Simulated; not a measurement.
An input:

```yaml
crystal:
  lattice:
    - [2.7195745511, 0.0, 0.0]
    - [-1.3597872755, 2.3552206487, 0.0]
    - [0.0, 0.0, 8.7307189225]
  atoms:
    - { symbol: Ru, position: [0.0, 0.0, 0.0] }
    - { symbol: Ru, position: [0.0, 1.0, 0.5] }
    - { symbol: Ru, position: [0.3333333333, 0.6666666667, 0.25] }
    - { symbol: Ru, position: [0.6666666667, 0.3333333333, 0.75] }
hamiltonian:
  xc: revpbe
  pseudopotentials:
    kind: paw
    paw:
      Ru: "pseudopotentials/Ru.paw"
basis:
  ecutwfc: 420
  fft_grid_basis: typed
kpoints:
  mp_grid: { grid: [17, 17, 5], shift: [0, 0, 0] }
magnetization:
  spin_polarized: false
scf:
  occupations: { method: fermi_dirac, width: 0.1 }
```

and its output:

```
Engine: dft, x86_64-unknown-linux-gnu
Pseudopotentials: kind: paw
Pseudopotential: Ru, paw, valence charge 16, recommended cutoff 420 eV (normal) 
Functional definition: revPBE
  parameter kappa = 1.245
  parameter beta = 0.06672455060314922
  exchange = pbe_x(kappa = kappa, mu = beta*pi^2/3)
  correlation = pbe_c(beta = beta)
Crystal: 4 atoms, lattice volume = 55.922 Å³
Basis set: ecut = 420 eV, 1091 PW (Γ)
Bands: 39, of which v1, the nominal top of the filled ones, is band 32 counted from 1 (31 counted from 0)
Symmetry: 24 space group operations
Space group: P63/mmc (ITA 194), of the structure as read, at distance tolerance 3.8e-5 Å
k-points: 99 of 1445
Non-local potential: Ru, projectors of the file, l = 0: 3, l = 1: 2, l = 2: 2, l = 3: 1
PAW form: soft (Blöchl's): semilocal exchange-correlation on the pseudo side does not see the compensation charge
PAW frozen core: Ru, regenerated for the run's functional, and the local potential with it (the file was generated under x = pbe(κ = 0.804, μ = 0.2195149727645171), c = pbe(β = 0.06672455060314922))
PAW one-centre angular grid: Ru, 590 points (default); XC on 64 Gauss nodes
Initial density: superposition of atomic densities (neutral atoms: chi_scale 0, normalization atom), corrected by the library's trained network
Initial wavefunctions: pseudopotential atomic-orbital guess
Functional: x = revpbe(κ = 1.245, μ = 0.2195149727645171), c = pbe(β = 0.06672455060314922)
SCF iter   1: F=—  HF=-23535.253244 eV  |F-HF|=—  |Δ(HF+E_count)|=         —  Δρ=8.76e-3  dr2=1.51e-2  ethr=1.77e-3  ⟨swp⟩=5.1  Hψ=12761  notcnv=0
SCF iter   2: F=—  HF=-23535.256587 eV  |F-HF|=—  |Δ(HF+E_count)|=   3.34e-3  Δρ=4.86e-3  dr2=4.48e-3  ethr=2.36e-5  ⟨swp⟩=2.0  Hψ=7184  notcnv=0
SCF iter   3: F=—  HF=-23535.257680 eV  |F-HF|=—  |Δ(HF+E_count)|=   1.09e-3  Δρ=4.46e-4  dr2=5.72e-5  ethr=7.00e-6  ⟨swp⟩=2.2  Hψ=5201  notcnv=0
SCF iter   4: F=—  HF=-23535.257681 eV  |F-HF|=—  |Δ(HF+E_count)|=   1.35e-6  Δρ=1.08e-4  dr2=5.14e-6  ethr=8.94e-8  ⟨swp⟩=2.1  Hψ=6694  notcnv=0
SCF iter   5: F=—  HF=-23535.257680 eV  |F-HF|=—  |Δ(HF+E_count)|=   5.71e-7  Δρ=3.14e-5  dr2=3.32e-7  ethr=8.03e-9  ⟨swp⟩=2.0  Hψ=5530  notcnv=0
SCF iter   6: F=-23535.257680 eV  HF=-23535.257680 eV  |F-HF|=1.88e-9  |Δ(HF+E_count)|=   1.93e-8  Δρ=6.45e-6  dr2=1.32e-8  ethr=1.56e-10  ⟨swp⟩=2.9  Hψ=7852  notcnv=0
SCF 1 converged in 6 iterations: F = -23535.257680 eV  dr2 = 1.32e-8
SCF converged after 6 iterations
Free energy (F): -23535.257680 eV
Harris-Foulkes:  -23535.257680 eV  (|F-HF|=1.88e-9)
Internal energy: -23535.100009 eV  (E = F + TS)
E sigma→0 (E₀):  -23535.178845 eV
Entropy (-TS):   -0.157671 eV (-39.418 meV/atom)
Fermi energy:    22.717824 eV
--- Per-component energies (eV) ---
  E_band       = -255.206156
  E_kinetic    = 2053.709768
  E_local      = -5150.461765  (includes V_loc(G=0)·N_el)
  E_nonlocal   = 1369.602696
  E_hartree    = 1655.836599
  E_xc         = -761.622763
  E_vxc        = -955.334443  (∫ρ·V_xc dr)
  E_paw        = -13863.086518  (= ΣΔE_a)
  E_vpaw       = -884.391193  (= ΣTr[D̂ρ^β])
  E_aug_tail   = -0.000708  (compensation charges beyond the density's cutoff)
  E_ewald      = -8838.788968
  E_core_change = -0.288350  (= ΣΔE_core)
  E_smearing   = -0.157671  (= −TS)
  E_closure    = 0.000000  (closes the sum)
  Σ components = -23535.257680   (vs F -23535.257680, Δ=0.00e0)
```

Launched by

```sh
dft run input.yaml --threads 2 --pin off --max-ram 5120MiB --backend cpu --events-out ev --progress --plain --runs-dir out
```

On 2 threads of Intel(R) Xeon(R) Platinum 8375C CPU @ 2.90GHz (Ice Lake) (shared host) this took about 3.1 s of wall time and 5.8 s of CPU time.
